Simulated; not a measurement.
Cu Kα1 powder pattern (kinematic, no thermal factors).
```tsv
2θ (°)	relative intensity
23.40	67
23.76	2
24.63	48
24.82	2
26.49	100
28.68	2
34.23	30
41.13	59
44.51	63
47.86	10
48.53	45
49.59	18
50.49	2
54.55	8
56.37	3
62.21	23
64.90	7
66.33	15
67.08	6
69.56	16
70.54	7
72.11	1
74.95	10
77.32	24
79.55	2
80.29	10
84.12	10
84.31	2
86.54	2
89.26	6
```

The pattern is computed from a structure relaxed with DFT PBE, scalar-relativistic, plane waves, PAW. No spin polarisation. Its elements are Al, Ga, Sb.

Q: Give the structure.

A: Al2GaSb3.
Space group P3m1 (No. 156). a = 4.386 Å, b = 4.386 Å, c = 21.672 Å, α = 90.00°, β = 90.00°, γ = 120.00°
```csv
atom,site,symmetry,x,y,z
Al,1c,3m.,0.6667,0.3333,0.1669
Al,1c,3m.,0.6667,0.3333,0.8331
Al,1b,3m.,0.3333,0.6667,0.0000
Al,1b,3m.,0.3333,0.6667,0.3336
Ga,1c,3m.,0.6667,0.3333,0.5005
Ga,1b,3m.,0.3333,0.6667,0.6668
Sb,1c,3m.,0.6667,0.3333,0.2916
Sb,1c,3m.,0.6667,0.3333,0.6250
Sb,1c,3m.,0.6667,0.3333,0.9580
Sb,1b,3m.,0.3333,0.6667,0.1248
Sb,1b,3m.,0.3333,0.6667,0.4585
Sb,1b,3m.,0.3333,0.6667,0.7913
```

A pattern alone doesn't exclude other cells with like lines; this is the one computed.

The cell was found from a structure generator's guess, not taken from experiment.

Wall times with 12 atoms in the input, where recorded: PBE cell relaxation, 14 min; PBE single point, 18 min. They ran on one thread of Intel Xeon at 2.5 GHz (Skylake/Cascade Lake). This isn't a like-for-like benchmark. The hosts were shared, so the times are rough. The program was a development build.
